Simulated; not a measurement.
Molecular dynamics on a 2×2×2 supercell (24 atoms) of Mg₂Sn (antifluorite), relaxed with r2SCAN. Forces come from PBEsol: a Nosé-Hoover thermostat at fixed volume, 1700 K, steps of 3 fs. Computed, non-magnetic; the trajectory is short and the cell small, so nothing here is a converged average.

```yaml
crystal:
  lattice:
    - [0.0, 6.759870565, 6.759870565]
    - [6.759870565, 0.0, 6.759870565]
    - [6.759870565, 6.759870565, 0.0]
  atoms:
    - { symbol: Sn, position: [0.0, 0.0, 0.0] }
    - { symbol: Mg, position: [0.125, 0.125, 0.125] }
    - { symbol: Mg, position: [0.375, 0.375, 0.375] }
    - { symbol: Sn, position: [0.0, 0.0, 0.5] }
    - { symbol: Mg, position: [0.125, 0.125, 0.625] }
    - { symbol: Mg, position: [0.375, 0.375, 0.875] }
    - { symbol: Sn, position: [0.0, 0.5, 0.0] }
    - { symbol: Mg, position: [0.125, 0.625, 0.125] }
    - { symbol: Mg, position: [0.375, 0.875, 0.375] }
    - { symbol: Sn, position: [0.0, 0.5, 0.5] }
    - { symbol: Mg, position: [0.125, 0.625, 0.625] }
    - { symbol: Mg, position: [0.375, 0.875, 0.875] }
    - { symbol: Sn, position: [0.5, 0.0, 0.0] }
    - { symbol: Mg, position: [0.625, 0.125, 0.125] }
    - { symbol: Mg, position: [0.875, 0.375, 0.375] }
    - { symbol: Sn, position: [0.5, 0.0, 0.5] }
    - { symbol: Mg, position: [0.625, 0.125, 0.625] }
    - { symbol: Mg, position: [0.875, 0.375, 0.875] }
    - { symbol: Sn, position: [0.5, 0.5, 0.0] }
    - { symbol: Mg, position: [0.625, 0.625, 0.125] }
    - { symbol: Mg, position: [0.875, 0.875, 0.375] }
    - { symbol: Sn, position: [0.5, 0.5, 0.5] }
    - { symbol: Mg, position: [0.625, 0.625, 0.625] }
    - { symbol: Mg, position: [0.875, 0.875, 0.875] }
kpoints:
  mp_grid: { grid: [2, 2, 2] }
hamiltonian:
  xc: pbesol
scf:
  occupations: { method: fermi_dirac, width: 0.146 }
md:
  ensemble: nvt_nose_hoover
  temperature: 1700
  timestep: 3.0
  n_steps: 40
  initial_velocities: maxwell_boltzmann
  seed: 894
```

Command: `dft run input.yaml --threads 4 --pin off --max-ram 3686MiB --backend cpu --events-out ev --progress --plain --runs-dir out`. It ended after 7.6 min on 4 threads of Arm Neoverse N1, on a shared host; peak host memory 2.8 GiB.

```
step  t (fs)  T (K)  free energy F from step 0 (meV/atom)  kinetic energy (meV/atom)  largest force (eV/Å)
   0       0   1700                                   0.0                      210.6                  0.00
   1       3   1684                                   2.0                      208.6                  0.25
   2       6   1636                                   8.0                      202.6                  0.50
   3       9   1560                                  17.5                      193.2                  0.77
   4      12   1460                                  30.0                      180.8                  1.04
   5      15   1341                                  44.8                      166.2                  1.32
   6      18   1212                                  61.0                      150.1                  1.58
   7      21   1078                                  77.9                      133.5                  1.81
   8      24    948                                  94.3                      117.4                  2.00
   9      27    829                                 109.3                      102.7                  2.13
  10      30    730                                 122.1                       90.4                  2.20
  11      33    653                                 132.0                       80.9                  2.21
  12      36    603                                 138.7                       74.6                  2.23
  13      39    577                                 142.4                       71.5                  2.19
  14      42    575                                 143.2                       71.3                  2.11
  15      45    593                                 141.7                       73.4                  1.99
  16      48    625                                 138.6                       77.4                  1.91
  17      51    666                                 134.4                       82.5                  1.84
  18      54    713                                 129.7                       88.3                  1.88
  19      57    762                                 124.9                       94.4                  1.89
  20      60    810                                 120.5                      100.4                  1.86
  21      63    856                                 116.5                      106.0                  1.79
  22      66    897                                 113.3                      111.1                  1.67
  23      69    933                                 110.9                      115.5                  1.52
```

The temperature starts at 1700 K, is lowest at step 14 (575 K, 42 fs) and ends at 933 K. The thermostat hasn't had time to restore it. The atoms start on their lattice sites with kinetic energy alone, so much of it first passes into potential energy. The job's limit cut the run after 23 of 40 steps.

Positions (Å) and forces (eV/Å) at step 23:
```
Sn  -0.143  -0.119  -0.015     0.323   0.382  -0.049
Mg   1.988   1.696   1.603    -0.379  -0.365   0.174
Mg   5.458   5.196   4.991    -0.784   0.283   0.696
Sn   3.401   3.273  -0.181     0.379   0.547  -0.052
Mg   4.770   5.201   1.570     0.238  -0.261   0.041
Mg   8.700   8.741   4.723    -0.601  -0.157   0.312
Sn   3.534   0.133   3.517    -0.197   0.377  -0.352
Mg   5.222   1.810   5.128     0.073   0.029  -0.418
Mg   8.358   5.166   8.790     0.001  -0.483  -1.106
Sn   6.907   3.630   3.452     0.557  -0.695  -0.054
Mg   8.719   5.329   5.229    -0.550  -0.002   0.150
Mg  11.723   8.384   8.390     0.093  -0.231  -0.020
Sn  -0.116   3.347   2.964     0.095  -0.526   1.017
Mg   1.634   5.040   5.078    -0.158  -0.227   0.138
Mg   5.594   9.140   8.080    -0.158  -0.615   0.150
Sn   3.278   6.605   3.436     1.042   0.768   0.799
Mg   5.210   8.299   4.946     0.088   0.202   0.207
Mg   8.218  11.649   8.152     0.305   0.226   0.449
Sn   3.404   3.337   6.728    -0.170   0.240  -0.312
Mg   4.605   5.104   8.544     0.273  -0.212  -0.247
Mg   8.451   8.310  11.975    -0.212   0.175  -0.464
Sn   6.555   6.612   7.304     0.371   0.639  -1.089
Mg   8.657   8.372   8.505    -0.587   0.193  -0.127
Mg  11.927  11.799  11.647    -0.042  -0.287   0.157
```
